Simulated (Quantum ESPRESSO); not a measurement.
Crystal: TiS.

```
CELL_PARAMETERS angstrom
3.60866 0.00000 0.00000
-1.80433 3.12519 0.00000
0.00000 0.00000 3.52187
ATOMIC_POSITIONS crystal
Ti 0.00000 0.00000 0.00000
S 0.66667 0.33333 0.50000
```

The cell comes from a database or a generator and needn't be the stable form of this composition.

Base run:

| Property | Result |
| --- | --- |
| Program | Quantum ESPRESSO 7.5 |
| Functional | revPBE |
| Potentials or basis | PseudoDojo 0.4.1 SR PBE standard |
| Cutoff | 1143 eV |
| Density cutoff | 4572 eV |
| k mesh | 6 × 6 × 5 |
| Occupations | gaussian, width 0.05 eV |
| Spin | collinear spin, ferromagnetic start |
| Starting moments | [2.0, 0.0] μB |
| Hubbard terms | Ti d U = 7 eV |

Its results: band gap on the k mesh none (metal or under the smearing width); pressure 1.3 GPa; net moment 2.00 μB per cell; site moments Ti +1.75; S -0.22 μB.

**Question.** After a change of settings the same cell gave: band gap on the k mesh none (metal or under the smearing width); pressure 1.9 GPa; net moment 2.00 μB per cell; site moments Ti +1.76; S -0.22 μB. Which change was it?
A. functional from revPBE to PBEsol
B. functional from revPBE to PW91
C. functional from revPBE to RPBE
D. functional from revPBE to LDA

**Answer.** C.

Caveats: the potentials were made for another functional, which shifts forces and pressure.

Runs at the PBE level aren't shown here.

Wall times with 2 atoms in the input: PW91+U single point, 22 s; RPBE+U single point, 23 s; PBEsol+U single point, 25 s; revPBE+U single point, 26 s; LDA+U single point, 27 s. They ran on 2 MPI ranks of Arm Neoverse V2. Launch command of the longest: `OMP_NUM_THREADS=1 mpirun -n 2 pw.x -nk 2 -in pw.in > pw.out`. This isn't a like-for-like benchmark. The hosts were shared with other jobs, which can slow a run.
